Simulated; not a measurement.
## Magnetic orders of CoGe

The calculation used DFT PBE, scalar-relativistic, plane waves, PAW.

```
Co Ge
1.0
     1.45996    1.45996    3.46422
     1.45996    3.46422    1.45996
     3.46422    1.45996    1.45996
Co Ge
1 1
Cartesian
  0.0000 0.0000 0.0000
  3.1921 3.1921 3.1921
```

The plane-wave cutoff is 420 eV, the Γ-centred k-mesh is 18×18×18 and the occupation rule is Gaussian smearing, 0.1 eV. The list of starting moments (μB, in atom order) is 2 0. The check for lower electronic states after the SCF is off.

Each order was relaxed in cell and atoms. Site moments are spin moments in atom-centred spheres that scale with the neighbour distance. The states are those that the runs reached from these starts; a lower one can exist. No antiferromagnetic start is among these.

**Question.** Starts tried: no spin; ferromagnetic. Which state comes out lowest, and what are the moments?

**Answer.** The lowest state is ferromagnetic, reached from the start “ferromagnetic”, with site moments (μB) Co +0.27. The next state lies only 1.11 meV/atom higher, which mesh, smearing and relaxation can turn, so the order isn't settled.

```
        start ends energy above lowest (meV/atom) site moments (μB) gap on mesh (eV) volume (Å³/atom)
      no spin non-magnetic                            1.11     none over 0.05             metal             12.82
ferromagnetic ferromagnetic                            0.00           Co +0.27             metal             12.82
```

Cost: 2 runs of about 4 core-minutes in all, on Arm Neoverse V1 (shared hosts).